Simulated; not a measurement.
Level of theory: DFT PBE, scalar-relativistic, plane waves, PAW. All cells share a 420 eV cutoff and Γ-centred k meshes spaced at most about 0.3 Å⁻¹ (about 0.25 or finer for metals, 2π included). No spin polarisation.

These are static total energies at zero pressure.

Task: Order these relaxed structures of Be2CoS4 by energy, lowest first, with the energy over the lowest of them.
A.

```cif
data_structure
_symmetry_space_group_name_H-M 'P-3m1'
_symmetry_Int_Tables_number 164
_cell_length_a 3.4266
_cell_length_b 3.4266
_cell_length_c 10.8908
_cell_angle_alpha 90.000
_cell_angle_beta 90.000
_cell_angle_gamma 120.000
_cell_volume 110.74
loop_
_atom_site_label
_atom_site_type_symbol
_atom_site_symmetry_multiplicity
_atom_site_Wyckoff_symbol
_atom_site_fract_x
_atom_site_fract_y
_atom_site_fract_z
_atom_site_occupancy
Be1 Be 2 d 0.66667 0.33333 0.69509 1
Co1 Co 1 a 0.00000 0.00000 0.00000 1
S1 S 2 d 0.66667 0.33333 0.89848 1
S2 S 2 d 0.66667 0.33333 0.34870 1
```

B.

```cif
data_structure
_symmetry_space_group_name_H-M 'Cmmm'
_symmetry_Int_Tables_number 65
_cell_length_a 6.5791
_cell_length_b 9.1303
_cell_length_c 3.3013
_cell_angle_alpha 90.000
_cell_angle_beta 90.000
_cell_angle_gamma 90.000
_cell_volume 198.31
loop_
_atom_site_label
_atom_site_type_symbol
_atom_site_symmetry_multiplicity
_atom_site_Wyckoff_symbol
_atom_site_fract_x
_atom_site_fract_y
_atom_site_fract_z
_atom_site_occupancy
Be1 Be 4 f 0.25000 0.75000 0.50000 1
Co1 Co 2 a 0.00000 0.00000 0.00000 1
S1 S 4 h 0.22997 0.00000 0.50000 1
S2 S 4 i 0.50000 0.74596 0.00000 1
```

Result: A (0 meV/atom), B (260 meV/atom). Forms: A P-3m1; B Cmmm. Counting S atoms around Be and Co (those within 1.25 times the shortest such distance or 1.15 times the sum of covalent radii): A has Be 4, Co 6; B has Be 6, Co 6. Both come from invented guesses.

Weakly bound directions are ill-defined at this level, which has no dispersion term (P-3m1), and this can change margins and order among such cells. In P-3m1, Cmmm an odd number of electrons in the primitive cell allows no gap without spin; a larger cell or a magnetic state could open one. A magnetic state wasn't ruled out in cells without spin, among them P-3m1, Cmmm. No Hubbard U is applied to the 3d shell of Co. Cells relaxed within their symmetry can be saddle points. Some types were kept out of the candidates beforehand, so the set may lack a known form.
